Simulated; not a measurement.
Theory: DFT PBE, scalar-relativistic, plane waves, PAW. Settings: cutoff 420 eV, Γ-centred meshes spaced at most about 0.3 Å⁻¹ (2π included), Gaussian smearing. No spin polarisation.

Temperature and zero-point effects are left out.

Compare these two cells of ZnCd2Te3, each relaxed at this level.

A.

```cif
data_structure
_symmetry_space_group_name_H-M 'Cc'
_symmetry_Int_Tables_number 9
_cell_length_a 7.9178
_cell_length_b 13.7426
_cell_length_c 7.9034
_cell_angle_alpha 90.000
_cell_angle_beta 109.294
_cell_angle_gamma 90.000
_cell_volume 811.68
loop_
_atom_site_label
_atom_site_type_symbol
_atom_site_symmetry_multiplicity
_atom_site_Wyckoff_symbol
_atom_site_fract_x
_atom_site_fract_y
_atom_site_fract_z
_atom_site_occupancy
Zn1 Zn 4 a 0.99948 0.08003 0.99927 1
Cd1 Cd 4 a 0.99925 0.41576 0.00003 1
Cd2 Cd 4 a 0.50062 0.25382 0.99974 1
Te1 Te 4 a 0.64058 0.08427 0.88265 1
Te2 Te 4 a 0.61560 0.42492 0.86138 1
Te3 Te 4 a 0.11947 0.24037 0.88193 1
```

B.

```cif
data_structure
_symmetry_space_group_name_H-M 'I-4m2'
_symmetry_Int_Tables_number 119
_cell_length_a 4.5648
_cell_length_b 4.5648
_cell_length_c 19.5341
_cell_angle_alpha 90.000
_cell_angle_beta 90.000
_cell_angle_gamma 90.000
_cell_volume 407.04
loop_
_atom_site_label
_atom_site_type_symbol
_atom_site_symmetry_multiplicity
_atom_site_Wyckoff_symbol
_atom_site_fract_x
_atom_site_fract_y
_atom_site_fract_z
_atom_site_occupancy
Zn1 Zn 2 b 0.50000 0.50000 0.00000 1
Cd1 Cd 4 e 0.50000 0.50000 0.33734 1
Te1 Te 4 f 0.00000 0.50000 0.07486 1
Te2 Te 2 d 0.50000 0.00000 0.25000 1
```

**Question.** Which is lower in energy, and by how much?

**Answer.** A is lower, by 5 meV/atom. A has Zn and Cd ordered on zinc blende sites, space group Cc (No. 9), 33.8 Å³/atom and a gap of 0.70 eV on its mesh; B has Zn and Cd ordered on zinc blende sites, space group I-4m2 (No. 119), 33.9 Å³/atom and a gap of 0.66 eV. In A, Zn is surrounded by 4 Te at 2.68–2.70 Å; Cd on its first site is surrounded by 4 Te at 2.86–2.87 Å; Te on its first site has 1 Zn at 2.68 Å and 3 Cd at 2.86 Å; 3 more sites not described. In B, around Zn lie 4 Te at 2.71 Å; Cd is surrounded by 4 Te at 2.85 Å; Te on a site of symmetry 2mm is surrounded by 2 Zn at 2.71 Å and 2 Cd at 2.85 Å; 1 more site not described. Both come from invented guesses.

Spin–orbit coupling, which can matter for Te, is left out. Kohn–Sham gaps at this level usually fall short of measured ones. The missing spin–orbit coupling can work the other way here. Cells relaxed within their symmetry can be saddle points.
